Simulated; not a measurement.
Space group Cmc2_1 (No. 36). a = 11.839 Å, b = 6.828 Å, c = 6.454 Å, α = 90.00°, β = 90.00°, γ = 90.00°
```csv
atom,site,symmetry,x,y,z
Al,4a,m..,0.0000,0.8340,0.0005
B,8b,1,0.6728,0.8459,0.0008
Sb,8b,1,0.8143,0.6554,0.1403
Sb,4a,m..,0.0000,0.2152,0.0923
```

Equation of state of this AlB$_{2}$Sb$_{3}$ structure (not necessarily the ground state), with shape and atoms relaxed at each volume where symmetry leaves them free. These are results of DFT PBE, scalar-relativistic, plane waves, PAW, not measurements.

Settings: cutoff 420 eV, Γ-centred mesh 6×6×6 on the computed 12-atom cell, Gaussian smearing of 0.02 eV; no spin polarisation.

```
V (Å³/atom)  E − E(largest V) (meV/atom)  P (GPa)  gap on mesh (eV)
     19.129                        49.60    12.77              0.43
     19.781                         5.93     8.79              0.47
     20.433                       -22.73     5.38              0.52
     21.085                       -38.57     2.47              0.56
     21.737                       -43.47     0.00              0.60
     22.389                       -39.04    -2.11              0.64
     23.041                       -26.70    -3.90              0.62
     23.911                         0.00    -5.87              0.53
```

**Question.** Fit a third-order Birch–Murnaghan equation, E = E0 + (9V0B0/16)·[(x − 1)³B0' + (x − 1)²(6 − 4x)] with x = (V0/V)^(2/3), to E(V).

**Answer.** V0 = 21.74 Å³/atom, B0 = 76 GPa, B0' = 4.3.

Spin-orbit coupling is left out, which matters for the bands of heavy elements.

The cell was found from a proposed guess, not taken from experiment.

Of two of the runs behind this (PBE cell relaxation; inputs of 12 atoms), the shorter took 70 s of wall time and the longer 5.6 min, on one thread of Intel Xeon at 2.7 GHz. Launch command: `dft run input.yaml --threads 1 --pin off --max-ram 2560MiB --backend cpu --events-out ev --progress --plain --runs-dir out`. The hosts were shared with other jobs. The program was a development build.
